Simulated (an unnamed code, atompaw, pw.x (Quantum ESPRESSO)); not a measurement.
**Equation-of-state test of one PAW (atompaw) potential (As (Z = 33))**

| Quantity | Value |
| --- | --- |
| Element | arsenic |
| Generator | atompaw 4.2.0.5 |
| Type | PAW |
| Functional | LDA (PW92) |
| Relativity | scalar-relativistic |
| Frozen core | [Ar] 3d10 |
| Valence charge | 5 |
| Reference configuration | 4s2 4p3 |
| Partial waves | 4s (bound): rc 1.85 bohr; 4s channel at 3.5 Ry: rc 1.85 bohr; 4p (bound): rc 1.85 bohr; 4p channel at 4.15 Ry: rc 1.85 bohr |
| Local potential | bessel scheme, radius 1.20 bohr |
| Core correction | smooth core density matched at 1.55 bohr |
| Augmentation charge | besselshape compensation charge, radius 1.70 bohr; PAW radius 1.85 bohr; waves and projectors: custom rrkj vanderbiltortho |

Atomic tests: cutoffs needed: 10 Ry and 18 Ry (the cutoffs (Ry, on a coarse ladder) from which the occupation-weighted sum of valence levels, in a spherical-Bessel basis at the reference potential, stays within 10 and 1 mRy of its value at 400 Ry); ghost test: no extra level below or beside the all-electron valence levels (s, p, d, f tested) (spherical-Bessel basis up to 400 Ry, 20 bohr box); lowest eigenvalue of the overlap operator: 0.53 (s channel).

Crystal test: sc As in pw.x 7.5, no spin, 12³ k-points, Fermi–Dirac smearing 0.01 Ry, cutoffs 40/400 Ry. The reference is all-electron LAPW (unnamed code) with the same functional, mesh and smearing; V0 and B0 come from Birch–Murnaghan fits to the pressures at five volumes. Errors are pseudo minus all-electron; Δ is the rms difference of the E(V) curves that follow from these fits, minima aligned, over ±6 % about the mean V0. Mesh and smearing are coarse, so the numbers serve the comparison and aren't converged zero-temperature values; the lattice is a test structure that the element need not adopt.

All-electron: a0 = 2.676 Å (V0 = 19.16 Å³/atom), B0 = 88.9 GPa.

Problem. How far does the potential miss the all-electron equation of state?

Solution. mean pressure error (GPa): -16.69. The pressure does not cross zero within the volumes sampled, so no fit is given. This is a poor potential for the solid.

```csv
V (Å³/atom),P all-electron (GPa),P pseudo (GPa)
18.317,4.42,-15.26
18.799,1.77,-16.27
19.281,-0.54,-17.10
19.763,-2.56,-17.77
20.245,-4.34,-18.30
```

Problem. At the middle volume, how do free energy and pressure move when the wave cutoff is lowered (ecutrho held at 400 Ry)?

Solution.

```
cutoff (Ry)  shift of F (meV/atom)  shift of P (GPa)
         18                  +35.7             -0.15
         24                   +8.4             -0.11
         32                   +1.2             +0.00
```

The 8 pw.x runs together took about 32 s on one core of a shared server CPU.
